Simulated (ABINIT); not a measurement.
# MoP2 (R-3m) in ABINIT: reference runs, part 2 of 2

ABINIT 10.8.3 (patched build). The steps go on from the part before.

## Step 4: Equation of state, PBE

Contents of run.abi:

```
ndtset 7
getwfk -1
scalecart1 3*0.9795861087
scalecart2 3*0.9864848297
scalecart3 3*0.9932883884
scalecart4 3*1.0000000000
scalecart5 3*1.0066227096
scalecart6 3*1.0131594038
scalecart7 3*1.0196128224

pp_dirpath "./"
pseudos "Mo.GGA_PBE-JTH.xml, P.GGA_PBE-JTH.xml"

acell 3*1.0 Angstrom
rprim
     1.5158400000     0.8751700000     5.9738400000
    -1.5158400000     0.8751700000     5.9738400000
     0.0000000000    -1.7503400000     5.9738400000
ntypat 2
znucl 42 15
natom 3
typat 1 2 2
xred
     0.0000000000     0.0000000000     0.0000000000
     0.7619900000     0.7619900000     0.7619900000
     0.2380100000     0.2380100000     0.2380100000

ecut 20.0
pawecutdg 40.0
pawxcdev 0

kptopt 1
ngkpt 10 10 10
nshiftk 1
shiftk 0.0 0.0 0.0

ixc 11

nband 16
occopt 3
tsmear 0.00183747

nstep 100
tolvrs 1.0e-9

iomode 3
prtwf 1
prtden 0
prteig 0
prtebands 0
enunit 2
```

Potentials or basis: JTH PAW PBE v2.0.

Launch:

```sh
abinit run.abi > log 2>&1
```

run.abo:

```text
.Version 10.8.3 of ABINIT
 DATASET    1 : space group R-3 m (#166); Bravais hR (rhombohedral)
================================================================================
 Values of the parameters that define the memory need for DATASET  1.
     intxc =       0    ionmov =       0      iscf =      17    lmnmax =      18
     lnmax =       6     mgfft =      48  mpssoang =       3    mqgrid =    3001
     natom =       3  nloc_mem =       2    nspden =       1   nspinor =       1
    nsppol =       1      nsym =      12    n1xccc =       1    ntypat =       2
    occopt =       3   xclevel =       2
       mpw =        1306          nfft =      110592          nkpt =         116
 PAW method is used; the additional fine FFT grid is defined by:
   mgfftf=        72    nfftf =    373248
================================================================================
================================================================================
[... 71 lines left out ...]
 DATASET    7 : space group R-3 m (#166); Bravais hR (rhombohedral)
================================================================================
 Values of the parameters that define the memory need for DATASET  7.
     intxc =       0    ionmov =       0      iscf =      17    lmnmax =      18
     lnmax =       6     mgfft =      50  mpssoang =       3    mqgrid =    3001
     natom =       3  nloc_mem =       2    nspden =       1   nspinor =       1
    nsppol =       1      nsym =      12    n1xccc =       1    ntypat =       2
    occopt =       3   xclevel =       2
       mpw =        1468          nfft =      125000          nkpt =         116
 PAW method is used; the additional fine FFT grid is defined by:
   mgfftf=        72    nfftf =    373248
================================================================================
================================================================================

--------------------------------------------------------------------------------
------------- Echo of variables that govern the present computation ------------
--------------------------------------------------------------------------------
 -outvars: echo values of preprocessed input variables --------
            acell1     1.1523380374E+01  1.1523380374E+01  1.1523380374E+01 Bohr
            acell2     1.1604533614E+01  1.1604533614E+01  1.1604533614E+01 Bohr
            acell3     1.1684567410E+01  1.1684567410E+01  1.1684567410E+01 Bohr
[... 1554 lines left out ...]
            fcart4     2.8651416769E-20  1.4456028966E-19  3.6140072416E-20
                      -5.2930699877E-20 -1.2566103063E-19  5.8195327322E-04
                       2.4279283108E-20 -1.8899259037E-20 -5.8195327322E-04
            fcart5     1.1564821725E-18 -1.0413569263E-18 -0.0000000000E+00
                       2.7770852449E-19 -5.2866086196E-19 -4.5408250141E-03
                      -1.4341906970E-18  1.5700177882E-18  4.5408250141E-03
            fcart6     1.5939298911E-18  1.1564823173E-18 -0.0000000000E+00
                       3.1888305618E-18  4.2930151406E-18 -9.3045128586E-03
                      -4.7827604529E-18 -5.4494974579E-18  9.3045128586E-03
            fcart7     4.2735843137E-19  4.8410238966E-19  5.7824115866E-19
                       8.3945733718E-20 -2.3232021274E-18 -1.3733885859E-02
                      -5.1130416509E-19  1.8390997378E-18  1.3733885859E-02
            rprim      2.4350891865E-01  1.4058983820E-01  9.5965509634E-01
                      -2.4350883072E-01  1.4058999050E-01  9.5965509634E-01
                      -8.7931094423E-08 -2.8117982870E-01  9.5965509634E-01
           strten1    -5.7252571132E-04 -5.7252571132E-04 -6.8177598410E-04
                       0.0000000000E+00  0.0000000000E+00  0.0000000000E+00
           strten2    -4.3026910918E-04 -4.3026910918E-04 -5.0690077573E-04
                       0.0000000000E+00  0.0000000000E+00  0.0000000000E+00
           strten3    -3.0164167685E-04 -3.0164167685E-04 -3.4891486374E-04
                       0.0000000000E+00  0.0000000000E+00  0.0000000000E+00
           strten4    -1.8548599142E-04 -1.8548599142E-04 -2.0621941240E-04
                       0.0000000000E+00  0.0000000000E+00  0.0000000000E+00
           strten5    -8.0778341859E-05 -8.0778341859E-05 -7.7356227307E-05
                       0.0000000000E+00  0.0000000000E+00  0.0000000000E+00
           strten6     1.3689657628E-05  1.3689657628E-05  3.9066571160E-05
                       0.0000000000E+00  0.0000000000E+00  0.0000000000E+00
           strten7     9.8926937946E-05  9.8926937946E-05  1.4410705327E-04
                       0.0000000000E+00  0.0000000000E+00  0.0000000000E+00
           xangst1     0.0000000000E+00  0.0000000000E+00  0.0000000000E+00
[... 5 lines left out ...]
           xangst3     0.0000000000E+00  0.0000000000E+00  0.0000000000E+00
                       1.1762544456E-16  2.1388855835E-16  1.3564365129E+01
                      -4.2425674514E-17  1.2390099295E-16  4.2368725894E+00
           xangst4     0.0000000000E+00  0.0000000000E+00  0.0000000000E+00
                       1.3623937118E-16  1.1303511068E-16  1.3656019025E+01
                       2.5071788799E-18 -2.3778356673E-17  4.2655009752E+00
           xangst5     0.0000000000E+00  0.0000000000E+00  0.0000000000E+00
                       1.0370080818E-16 -1.7931854377E-16  1.3746458873E+01
                       6.5237070612E-17 -6.5530363518E-17  4.2937501495E+00
           xangst6     0.0000000000E+00  0.0000000000E+00  0.0000000000E+00
                       7.8365484373E-17 -4.4918970974E-17  1.3835724093E+01
                      -1.2125896581E-17  3.6963263921E-17  4.3216324249E+00
           xangst7     0.0000000000E+00  0.0000000000E+00  0.0000000000E+00
                       2.6534556191E-17 -7.5741011781E-18  1.3923852101E+01
                       2.6334804278E-17 -4.7721515270E-17  4.3491594883E+00
             xred      0.0000000000E+00  0.0000000000E+00  0.0000000000E+00
                       7.6199000000E-01  7.6199000000E-01  7.6199000000E-01
                       2.3801000000E-01  2.3801000000E-01  2.3801000000E-01
 Calculation completed.
```

It took 24 min on 1 thread of Arm Neoverse V1, shared host; peak memory 0.34 GiB.

What came out:

| Property | Result |
| --- | --- |
| Equilibrium volume | 16.42 Å³/atom |
| Bulk modulus at fixed shape and positions | 151 GPa |
| Pressure derivative of the bulk modulus | 4.2 |

Energy against volume, from the lowest point:
```csv
volume (Å³/atom),energy (meV/atom)
14.899,78.74
15.216,47.58
15.533,24.90
15.850,9.90
16.167,1.83
16.484,0.00
16.801,3.82
```

Caveat: pressures at fixed basis lie under the slope of the energies; the cell was scaled at fixed shape and fractional positions, which overstates the stiffness of a crystal with free parameters, most of all of layers and chains.
